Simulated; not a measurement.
**What a trial cell of AlCl relaxes into**

Level of theory: DFT PBE, scalar-relativistic, plane waves, PAW. Cutoff 420 eV, Gaussian smearing, Γ-centred meshes. Cell and atoms relax first on a coarse mesh and then on a finer one. In between, the cell is made exact in the group found at 0.06 Å. In metals the finer mesh still leaves noise of several meV/atom or more. The steps can't lower the symmetry of their start. No spin polarisation.

Recipe of this trial structure of AlCl: random cell by space group and Wyckoff sites (P-6m2, No. 187). Its size is a rough estimate.

```cif
data_structure
_symmetry_space_group_name_H-M 'P-6m2'
_symmetry_Int_Tables_number 187
_cell_length_a 6.2460
_cell_length_b 6.2460
_cell_length_c 6.4723
_cell_angle_alpha 90.000
_cell_angle_beta 90.000
_cell_angle_gamma 120.000
_cell_volume 218.67
loop_
_atom_site_label
_atom_site_type_symbol
_atom_site_symmetry_multiplicity
_atom_site_Wyckoff_symbol
_atom_site_fract_x
_atom_site_fract_y
_atom_site_fract_z
_atom_site_occupancy
Al1 Al 2 g 0.00000 0.00000 0.73025 1
Al2 Al 1 a 0.00000 0.00000 0.00000 1
Al3 Al 1 d 0.33333 0.66667 0.50000 1
Cl1 Cl 3 k 0.13737 0.86263 0.50000 1
Cl2 Cl 1 f 0.66667 0.33333 0.50000 1
```

Formation energies are uncorrected and refer to the elements' standard structures at the same level (Cl₂ as a molecule).

Task: Which structure results?

Result: The symmetry stays P-6m2 (No. 187). The volume per atom grows by 103.6 %, from 27.3 to 55.7 Å³. The shortest distance goes from 1.75 Å (Al–Al) to 2.35 Å (Al–Cl). The energy falls by about 1.9 eV/atom (the start's value is from the coarse mesh). Conventional cell: a = 8.131 Å, c = 7.777 Å. Al on a site of symmetry 3m is surrounded by 3 Cl at 2.35 Å, 1 Al at 2.41 Å, 1 Al at 2.96 Å, 4 Al at 4.82–4.92 Å and 3 Cl at 4.92 Å; Al on a site of symmetry -6m2 is surrounded by 2 Al at 2.41 Å; Al on a second site of symmetry -6m2 has 3 Cl at 2.87 Å and 3 Cl at 4.69 Å; Cl on a site of symmetry mm2 is surrounded by 2 Al at 2.35 Å, 1 Al at 2.87 Å, 2 Cl at 3.16 Å and 2 Cl at 4.10 Å; Cl on a site of symmetry -6m2 has 6 Cl at 4.10 Å and 9 Al at 4.69–4.92 Å (long against the sum of covalent radii).

```cif
data_structure
_symmetry_space_group_name_H-M 'P-6m2'
_symmetry_Int_Tables_number 187
_cell_length_a 8.1315
_cell_length_b 8.1315
_cell_length_c 7.7768
_cell_angle_alpha 90.000
_cell_angle_beta 90.000
_cell_angle_gamma 120.000
_cell_volume 445.31
loop_
_atom_site_label
_atom_site_type_symbol
_atom_site_symmetry_multiplicity
_atom_site_Wyckoff_symbol
_atom_site_fract_x
_atom_site_fract_y
_atom_site_fract_z
_atom_site_occupancy
Al1 Al 2 g 0.00000 0.00000 0.69027 1
Al2 Al 1 a 0.00000 0.00000 0.00000 1
Al3 Al 1 d 0.33333 0.66667 0.50000 1
Cl1 Cl 3 k 0.12960 0.87040 0.50000 1
Cl2 Cl 1 f 0.66667 0.33333 0.50000 1
```

Task: Give its energy and gap.

Result: The energy over the elements is +0.05 eV/atom and the gap on the 6×6×6 mesh of the 8-atom cell is 0 eV (a metal).

It can't be a ground state, since the elements alone are lower.

The last run used Gaussian smearing of 0.10 eV. The cell is a metal run without spin; a magnetic state may lie lower. A structure relaxed within its symmetry needn't be a true minimum. In all, the 3 runs took 4.9 min on 1 thread of Intel(R) Xeon(R) Platinum 8259CL CPU @ 2.50GHz (Skylake/Cascade Lake) (shared host).
